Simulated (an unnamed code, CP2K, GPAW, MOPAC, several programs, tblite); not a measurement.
# What each method gives for Al₃InN₄ (ordering on zincblende)

An ordered 8-atom cell of Al₃InN₄ on the zincblende lattice (Pmm2), relaxed with r2SCAN in the unnamed code, was computed with several methods. It is orthorhombic, Pmm2 (No. 25); conventional cell a = 3.183 Å, b = 6.429 Å, c = 4.512 Å, 11.54 Å³ an atom. Al has 4 N at 1.89–1.93 Å; N has 3 Al at 1.88–1.90 Å and 1 In at 2.14 Å; Al has 4 N at 1.88–1.93 Å; N has 4 Al at 1.93 Å; In has 4 N at 2.12–2.14 Å; N has 2 Al at 1.89 Å and 2 In at 2.12 Å. The cell comes from a prototype generator: it can be a known phase or a hypothetical one. Spin polarisation is off.

```
Al N In
1.0
     3.18310    0.00000    0.00000
     0.00000    6.42908    0.00000
     0.00000    0.00000    4.51179
Al N In
3 4 1
Direct
  0.00000 0.76190 0.99950
  0.50000 0.00000 0.49633
  0.00000 0.23810 0.99950
  0.50000 0.77467 0.23068
  0.00000 0.00000 0.73781
  0.50000 0.22533 0.23068
  0.00000 0.50000 0.80878
  0.50000 0.50000 0.49674
```

Gaps and times are for a single point on this cell; volume and bulk modulus come from each method's own relaxation or energy curve at fixed shape, which is too stiff where a cell has free coordinates or axes. Times are rough, from shared hosts (Arm Neoverse V2), and each method has its own mesh and cell size. A double dagger marks a value from a curve with shape and coordinates held. PM6 (MOPAC), PM7 (MOPAC), GFN2-xTB (tblite) treat a cluster of cells at its zone centre, which samples few k points: where these miss a band edge, the gap comes out too large for that reason alone. Gaps from k meshes are read at a limited set of points (mesh, symmetry points, PBE's band edges), so each method's own least gap may be somewhat smaller. xTB and the PM methods were fitted mostly to molecules, and can miss a solid's gap by electronvolts. Minimal bases can be far off for gaps. GLLB-SC's gap includes the derivative discontinuity. d marks a direct gap, i an indirect one (no mark: not told apart), a dash a value that wasn't computed or didn't pass its checks.

```tsv
method	kind	gap (eV)	own volume (Å³/atom)	bulk modulus (GPa)	atoms computed	processor time
light PBE (260 eV, its own mesh)	light plane-wave	1.86 i	–	–	8	2.2 s
PM7 (MOPAC)	semi-empirical	9.20	–	–	96	–
PM6 (MOPAC)	semi-empirical	8.90	–	–	96	–
GFN2-xTB (tblite)	tight binding	1.92	10.89‡	160‡	96	–
PBE/SZV (CP2K)	small basis	2.14 i	12.54‡	154‡	8	–
PBE	semilocal	1.99 i	11.82	174‡	8	16 s
r2SCAN	semilocal	2.44 i	11.54	192‡	8	35 s
GLLB-SC (GPAW)	model potential	3.11	–	–	8	–
PBE/DZVP (CP2K)	small basis	2.07 i	11.86‡	170‡	8	–
```

Against r2SCAN (2.44 eV) the nearest gap at the points sampled is that of PBE/SZV (CP2K) (-0.30 eV) and the farthest that of PM7 (MOPAC) (+6.75 eV). r2SCAN is only a yardstick of convenience: semilocal gaps usually lie below measured ones, which GLLB-SC and hybrids aim to mend.

Volumes against r2SCAN's: PBE +2.4 %.

Runs without a result: GFN1-xTB (tblite) (single point).

Spin-orbit coupling is left out.
